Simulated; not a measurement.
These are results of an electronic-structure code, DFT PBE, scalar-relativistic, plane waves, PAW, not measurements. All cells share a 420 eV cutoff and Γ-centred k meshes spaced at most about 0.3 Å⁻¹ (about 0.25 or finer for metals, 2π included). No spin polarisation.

All energies are static (0 K, no zero-point motion).

Compare these two cells of GeSb3Te, each relaxed at this level.

A.

```yaml
crystal:
  lattice:
    - [5.36209, 0.00000, 0.00000]
    - [0.00000, 5.36209, 0.00000]
    - [0.00000, 0.00000, 5.36209]
  atoms:
    - { symbol: Ge, position: [0.50000, 0.50000, 0.50000] }
    - { symbol: Sb, position: [0.50000, 0.50000, 0.00000] }
    - { symbol: Sb, position: [0.50000, 0.00000, 0.50000] }
    - { symbol: Sb, position: [0.00000, 0.50000, 0.50000] }
    - { symbol: Te, position: [0.00000, 0.00000, 0.00000] }
```

B.

```yaml
crystal:
  lattice:
    - [5.69402, 0.00000, 0.00000]
    - [0.00000, 5.69402, 0.00000]
    - [0.00000, 0.00000, 5.69402]
  atoms:
    - { symbol: Ge, position: [0.50000, 0.50000, 0.50000] }
    - { symbol: Sb, position: [0.50000, 0.00000, 0.00000] }
    - { symbol: Sb, position: [0.00000, 0.50000, 0.00000] }
    - { symbol: Sb, position: [0.00000, 0.00000, 0.50000] }
    - { symbol: Te, position: [0.00000, 0.00000, 0.00000] }
```

**Question.** Which placement of the atoms is lower in energy, and by how much?

**Answer.** A is lower, by 0.40 eV/atom. The two share one framework of sites and differ in which element sits where. A has the antiperovskite type, space group Pm-3m (No. 221), 30.8 Å³/atom and no gap on its mesh; B has the antiperovskite type, space group Pm-3m (No. 221), 36.9 Å³/atom and no gap. Counting all near atoms (for each partner element, those within 1.25 times its shortest distance or 1.15 times the sum of covalent radii, where it is the nearest in units of that sum or under 1.3; the shortest distance is added where it is long for a bond), A has Ge 6, Sb 2, Te 12 from 3.8 Å and B has Ge 12 from 4.0 Å, Sb 2, Te 6. The denser one is the lower, and pressure would at first widen the difference. Even the lower one lies +0.62 eV/atom against the reference forms of the elements (uncorrected), so neither is stable at this level. In A, around Ge lie 6 Sb at 2.68 Å; around Sb lie 2 Ge at 2.68 Å, 4 Te at 3.79 Å and 8 Sb at 3.79 Å; Te is surrounded by 12 Sb at 3.79 Å. In B, Ge is surrounded by 12 Sb at 4.03 Å (long contacts); around Sb lie 2 Te at 2.85 Å, 4 Ge at 4.03 Å and 8 Sb at 4.03 Å; Te is surrounded by 6 Sb at 2.85 Å. Both come from invented guesses. The lowest form computed isn't among them: it has space group P4mm (No. 99), 29.6 Å³/atom and lies 0.42 eV/atom below the best shown.

Spin–orbit coupling, which can matter for Sb and Te, is left out.
